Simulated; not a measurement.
CsH (zincblende), relaxed with r2SCAN: the symmetry is F-43m (No. 216, cubic); conventional cell a = 6.990 Å, 42.70 Å³ an atom. Around Cs lie 4 H at 3.03 Å; around H lie 4 Cs at 3.03 Å. The primitive cell holds 2 atoms in 85.40 Å³. Simulation only: non-magnetic, and no claim that this is the phase found in nature.

Computed values: PBE gives a gap of 2.87 eV and PBE0 (25 % exact exchange) 4.52 eV; one over PBE's mean ε∞ is 0.398. HSE06+SOC (4×4×4) gives a least gap of 3.73 eV and a least direct gap of 3.81 eV. r2SCAN's ε∞ is 2.38. On the PBEsol cell (Ω = 80.23 Å³ for two atoms) PBEsol gives ω_TO = 490.9 cm⁻¹, Z* = ±0.996 and ε∞ = 2.647.

Question: What is the density?

Answer: The cell holds 1 Cs, 1 H: M = 1×132.905 + 1×1.008 = 133.91 u in V = 85.40 Å³. ρ = 1.66054 × M/V = 1.66054 × 133.91/85.40 = 2.604 g/cm³, for the static r2SCAN lattice.

Question: Taking the gap as linear in the share of unscreened exchange, estimate the gap of the hybrid whose share is 1/ε∞.

Answer: The slope is (4.52 − 2.87)/0.25 = 6.60 eV per unit share, so E_g ≈ 2.87 + 6.60 × 0.398 = 5.50 eV. The run with that share gives 5.52 eV (4×4×4 mesh), +0.03 eV from the straight line.

Question: At what wavelength does absorption set in by HSE06+SOC, excitons left aside?

Answer: λ = 1239.84 eV nm/E: 332 nm for the least gap, where it needs phonons and is weak, and 325 nm for direct transitions. That lies in the ultraviolet, so by this gap the crystal is transparent to visible light.

Question: What refractive index and reflectivity at normal incidence follow, below the gap and above the phonons?

Answer: n = √2.38 = 1.543; R = ((n − 1)/(n + 1))² = (0.543/2.543)² = 4.6 % a face.

Question: Work out the longitudinal frequency.

Answer: ω_LO² − ω_TO² = 4π Z*² e²/(ε∞ μ Ω), with μ = 132.91×1.01/133.91 = 1.002 u and e² = 14.400 eV Å; √(eV/(u Å²)) is 521.47 cm⁻¹. That gives 2.29e+05 cm⁻², so ω_LO = √(490.9² + 2.29e+05) = 685.8 cm⁻¹; the program prints 686.1.

Question: What static dielectric constant follows from Lyddane-Sachs-Teller, and how strong is the polar coupling 1/ε∞ − 1/ε⁰?

Answer: ε⁰ = ε∞ (ω_LO/ω_TO)² = 2.647 × (685.8/490.9)² = 5.17 (the run: 5.17). 1/ε∞ − 1/ε⁰ = 0.3778 − 0.1935 = 0.1842, the factor that enters the Fröhlich constant.

Only the levels marked +SOC include spin-orbit coupling.

The meshes of the hybrids are coarse, so their gaps aren't converged to the digits shown.

Run times: 11 timed runs behind this needed 1.4 s to 2.6 min of wall time each (median 7.2 s), on 2 threads of Arm Neoverse V1. Among them: PBE band structure (2 atoms), 2.6 s; PBEsol relaxation (2 atoms), 3.5 s; r2SCAN relaxation (2 atoms), 4.8 s; PBE relaxation (2 atoms), 5.4 s; PBEsol phonon run, 11 s; PBE0 single point (2 atoms), 34 s. Launch command: `dft run input.yaml --threads 2 --pin off --max-ram 2211MiB --backend cpu --events-out ev --progress --plain --runs-dir out`. This isn't a like-for-like benchmark. The hosts were shared, so the times are rough. The program was a development build.
